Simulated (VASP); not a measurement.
A run of VASP 6.6.1:

File INCAR:

```
SYSTEM = ErS
PREC = Accurate ; ENCUT = 520
EDIFF = 1E-6 ; ISMEAR = 0
SIGMA = 0.05 ; LREAL = .False.
LASPH = .True. ; NELM = 150
ALGO = Normal ; ISIF = 2
LWAVE = .False. ; LCHARG = .True.
ISPIN = 2 ; MAGMOM = 3 0
LORBIT = 11 ; LMAXMIX = 6
GGA = PE ; LELF = .True.
LVHAR = .True. ; NBANDS = 25
```

The input KPOINTS:

```
regular mesh
0
Gamma
  8 8 8
  0 0 0
```

File POSCAR:

```
ErS
1.0
    0.0000000000      2.7210021898      2.7210021898
    2.7210021898      0.0000000000      2.7210021898
    2.7210021898      2.7210021898      0.0000000000
Er S
1 1
Direct
    0.5000000000      0.5000000000      0.5000000000
    0.0000000000      0.0000000000      0.0000000000
```

Potentials or basis: VASP PAW PBE potentials, release 64 (Er, S).

Command:

```bash
$ cat potpaw_PBE.64/Er/POTCAR potpaw_PBE.64/S/POTCAR > POTCAR
$ mpirun -np 1 vasp_std > vasp.out
```

Hardware: 1 thread of Intel(R) Xeon(R) Platinum 8488C (Sapphire Rapids), with other jobs on the host.

Task: How long does it take, and how much memory?

Result: Run time: 110 s on 1 thread of Intel(R) Xeon(R) Platinum 8488C (Sapphire Rapids), on a shared host, peak memory 0.22 GiB. Counts: scf iterations 18, k points 29.
